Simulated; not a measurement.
## TaP2 (CdI2-type structure)

Computed with an electronic-structure code (plane waves, PAW, 420 eV cutoff): PBE, scalar-relativistic, no spin polarisation, 12×12×8 k-mesh, Gaussian smearing of 0.05 eV; PAW files: the program's generated set soft_2.

```
Ta P
1.0
     3.18133    0.00000    0.00000
    -1.59066    2.75511    0.00000
     0.00000    0.00000    5.43169
Ta P
1 2
Cartesian
  0.0000 0.0000 0.0000
  0.0000 1.8367 1.7515
  1.5907 0.9184 3.6802
```

This is a trial structure made by placing the elements on a prototype's sites, so it needn't be the stable form.

The cell is relaxed to zero pressure at this level.

Path: Γ–M–K–Γ–A–L–H–A | L–M | H–K, with Γ = (0.000, 0.000, 0.000), M = (0.500, 0.000, 0.000), K = (0.333, 0.333, 0.000), A = (0.000, 0.000, 0.500), L = (0.500, 0.000, 0.500), H = (0.333, 0.333, 0.500) in reciprocal vectors of the calculation's cell.

Q: Is it a metal or an insulator, and if it has a gap, where are the band edges on this path?

A: A metal: bands cross the Fermi level.

Levels between -4 and 4 eV from the Fermi level at the path's named points:
| point | below E_F (eV) | above E_F (eV) |
| --- | --- | --- |
| Γ | -1.18 -1.18 -0.01 | 1.72 1.72 3.18 3.18 3.69 |
| M | -3.58 -3.21 -1.54 -1.07 -0.61 | 0.17 |
| K | -1.78 -1.78 -0.80 | 3.59 |
| A | -3.31 -2.83 -0.97 -0.97 | 1.53 1.53 1.75 1.75 3.81 |
| L | -2.93 -2.11 -1.21 | 1.47 1.96 3.85 |
| H | -3.41 -1.39 -1.39 | 2.00 2.00 3.76 |

With 23 valence electrons in the calculation's cell and no magnetic order, the bands, two electrons each, can't all be full or empty: band theory demands a metal. (Only strong correlation, outside this picture, could make a Mott insulator of it.)

Spin–orbit coupling, which matters for such heavy elements, is left out. Spin polarisation wasn't tried.

The PBE single point behind this (3 atoms in its input) took 24 s of wall time on 2 threads of Arm Neoverse V1, with a peak memory of 0.49 GiB. Command: `dft run input.yaml --threads 2 --pin off --max-ram 2662MiB --backend cpu --events-out ev --progress --plain --runs-dir out`. The host was shared with other jobs. The program was a development build.
